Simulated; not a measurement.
# Energy ranking of Gd6N structures

Computed with an electronic-structure code, DFT PBE, scalar-relativistic, plane waves, PAW. Settings: cutoff 420 eV, Γ-centred meshes spaced at most about 0.3 Å⁻¹, and about 0.25 Å⁻¹ or finer for metals (2π included), Gaussian smearing. Spin is collinear.

The zero of energy is the elements' standard structures at the same level (N₂ as a molecule); no fitted shifts are applied.

All energies are static (0 K, no zero-point motion). Larger cells and other orderings weren't all tried, so the list isn't exhaustive. The k mesh leaves some 4 meV/atom of noise in the energy of each metallic cell. The 4f shell of Gd is treated without a Hubbard U, which places its levels poorly. Another magnetic order may lie lower.

Invented guesses were relaxed alike, and ends that match in structure, energy and magnetic state were merged. ΔE counts from the first row. Coordination counts Gd atoms around N (those within 1.25 times the shortest such distance or 1.15 times the sum of covalent radii). The ends were matched against large subsets of the Crystallography Open Database and the Materials Project, so a missing match doesn't prove that a structure is unreported.

```tsv
#	reached from	type and space group	atoms	Å³/atom	coordination	ΔE (meV/atom)	gap on mesh (eV)	moments	in databases
1	a cell proposed by chemical analogy	P-3m1 (No. 164)	7	28.3	N 6	0	0.00	parallel, 7.2 μB	no match
2	a cell proposed by chemical analogy	R-3 (No. 148)	7	29.0	N 6	12	0.00	parallel, 7.0 μB	no match
3	MoCl6 type (P-31m)	P-31m (No. 162)	7	29.1	N 6	12	0.00	parallel, 7.0 μB	no match
```

The lowest: Space group P-3m1 (No. 164), trigonal, a = 3.586 Å, c = 17.810 Å. Around Gd on its first site lie 12 Gd at 3.56–3.59 Å; around Gd on its second site lie 3 N at 2.47 Å, 9 Gd at 3.41–3.59 Å and 3 Gd at 3.79 Å; around Gd on its third site lie 12 Gd at 3.56–3.79 Å; around N lie 6 Gd at 2.47 Å. Its energy over the elements is −0.41 eV/atom. It lies below the elements, which doesn't yet make it stable against other compounds or structures. An observed structure of this formula, if there is one, may be missing.

```cif
data_structure
_symmetry_space_group_name_H-M 'P 1'
_symmetry_Int_Tables_number 1
_cell_length_a 3.5860
_cell_length_b 3.5860
_cell_length_c 17.8097
_cell_angle_alpha 90.000
_cell_angle_beta 90.000
_cell_angle_gamma 120.000
_cell_volume 198.34
loop_
_atom_site_label
_atom_site_type_symbol
_atom_site_fract_x
_atom_site_fract_y
_atom_site_fract_z
_atom_site_occupancy
Gd1 Gd 0.33333 0.66667 0.41751 1
Gd2 Gd 0.66667 0.33333 0.58249 1
Gd3 Gd 0.66667 0.33333 0.92386 1
Gd4 Gd 0.33333 0.66667 0.07614 1
Gd5 Gd 0.66667 0.33333 0.25460 1
Gd6 Gd 0.33333 0.66667 0.74540 1
N1 N 0.00000 0.00000 0.00000 1
```

The second: Space group R-3 (No. 148), trigonal, a = 6.316 Å, c = 17.620 Å. Around Gd lie 1 N at 2.45 Å and 12 Gd at 3.45–3.75 Å; N has 6 Gd at 2.45 Å. Counting Gd atoms around N, the first and the second both have N 6. Cells relaxed within their symmetry can be saddle points. Some structure types and database cells were kept out of the candidates from the start, so a known form may be missing.
